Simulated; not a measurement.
Theory: DFT PBE, scalar-relativistic, plane waves, PAW. Settings: cutoff 420 eV, Γ-centred meshes spaced at most about 0.3 Å⁻¹, and about 0.25 Å⁻¹ or finer for metals (2π included), Gaussian smearing. No spin polarisation.

Each guess is relaxed in cell and atoms at zero pressure, on a coarse mesh first where it starts far from rest and then on a converged one. The steps can't lower the symmetry of the start, but it can rise. Energies are static (0 K, no zero-point motion).

Two unrelaxed guesses for In₅Sb:

A.

```
In Sb
1.0
     6.23403    0.00000    0.00000
    -3.11701    5.39883    0.00000
     0.00000    0.00000    5.79451
In Sb
5 1
Direct
  0.00000 0.68074 0.50000
  0.68074 0.00000 0.50000
  0.31926 0.31926 0.50000
  0.66667 0.33333 0.00000
  0.33333 0.66667 0.00000
  0.00000 0.00000 0.00000
```

B.

```
In Sb
1.0
     0.00000    4.21592    4.21592
     4.21592    0.00000    4.21592
     4.21592    4.21592    0.00000
In Sb
5 1
Direct
  0.37522 0.87435 0.37522
  0.37522 0.37522 0.37522
  0.75000 0.75000 0.75000
  0.87435 0.37522 0.37522
  0.37522 0.37522 0.87435
  0.00000 0.00000 0.00000
```

Question: Where do they end, and which end is lower?

Answer: A ends lower, by 121 meV/atom. A: P-62m at 32.5 Å³/atom → P-62m at 27.8 Å³/atom; B: F-43m at 25.0 Å³/atom → F-43m at 29.1 Å³/atom. Counting In atoms around Sb (those within 1.25 times the shortest such distance or 1.15 times the sum of covalent radii, 1.27 where that leaves under three; the shortest distance is added where it exceeds 1.18 times the sum of covalent radii), the end of A has Sb 12 from 3.4 Å and the end of B has Sb 16 from 3.7 Å. End of A. Conventional cell: a = 5.890 Å, c = 5.557 Å. Around In on a site of symmetry m2m lie 10 In at 3.38–3.41 Å and 2 Sb at 3.40 Å; In on a site of symmetry -6 has 9 In at 3.40–3.41 Å and 3 Sb at 3.40 Å; Sb has 12 In at 3.40 Å. End of B. Conventional cell: a = 8.874 Å. In on a site of symmetry -43m is surrounded by 12 In at 3.68 Å and 4 Sb at 3.84 Å; around In on a site of symmetry 3m lie 6 In at 3.13–3.14 Å, 3 Sb at 3.68 Å and 3 In at 3.68 Å; Sb has 16 In at 3.68–3.84 Å.

Ends held by symmetry can be saddle points. Neither end is the lowest form computed: that has space group P-1 (No. 2) and lies 10 meV/atom below the better end. These runs have no spin–orbit coupling, which can matter for Sb. Some structure types and database cells were kept out of the candidates from the start, so a known form may be missing.
